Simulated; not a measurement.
The calculation used DFT PBE, scalar-relativistic, plane waves, PAW. Settings: cutoff 420 eV, Γ-centred meshes spaced at most about 0.3 Å⁻¹, and about 0.25 Å⁻¹ or finer for metals (2π included), Gaussian smearing. Cells run with spin keep no moment; the others have no spin polarisation.

Temperature and zero-point effects are left out.

Question: Which of these relaxed structures of Nb3MoS8 is the lowest in energy?
A.

```
Nb Mo S
1.0
     6.67209    0.00000    0.00000
    -3.33605    5.77820    0.00000
     0.00000    0.00000    6.48333
Nb Mo S
3 1 8
Direct
  0.00000 0.50000 0.00000
  0.50000 0.00000 0.00000
  0.50000 0.50000 0.00000
  0.00000 0.00000 0.00000
  0.16455 0.32910 0.23809
  0.16455 0.83545 0.23809
  0.66667 0.33333 0.24114
  0.67090 0.83545 0.23809
  0.32910 0.16455 0.76191
  0.33333 0.66667 0.75886
  0.83545 0.16455 0.76191
  0.83545 0.67090 0.76191
```

B.

```
Nb Mo S
1.0
     3.30826    0.00000    0.00000
    -1.65413    2.86504    0.00000
     0.00000    0.00000   29.50906
Nb Mo S
3 1 8
Direct
  0.66667 0.33333 0.00000
  0.66667 0.33333 0.24953
  0.66667 0.33333 0.75047
  0.66667 0.33333 0.50000
  0.00000 0.00000 0.05337
  0.00000 0.00000 0.30291
  0.00000 0.00000 0.55164
  0.00000 0.00000 0.80381
  0.00000 0.00000 0.94664
  0.00000 0.00000 0.19619
  0.00000 0.00000 0.44836
  0.00000 0.00000 0.69709
```

Answer: B. The other, A, lies 88 meV/atom higher. Forms: B P-6m2; A P-3m1. Counting S atoms around Mo and Nb (those within 1.25 times the shortest such distance or 1.15 times the sum of covalent radii, 1.27 where that leaves under three): B has Nb 6, Mo 6; A has Nb 6, Mo 6. Both come from invented guesses. Shaken at random and relaxed again, B came back.

No dispersion correction is applied, so the spacing and binding between layers, chains or molecules are poorly described (P-6m2, P-3m1), and this can change margins and order among such cells. In P-6m2 an odd number of electrons in the primitive cell allows no gap without spin; a larger cell or a magnetic state could open one. Cells without such a test can be saddle points. Some types were kept out of the candidates beforehand, so the set may lack a known form.
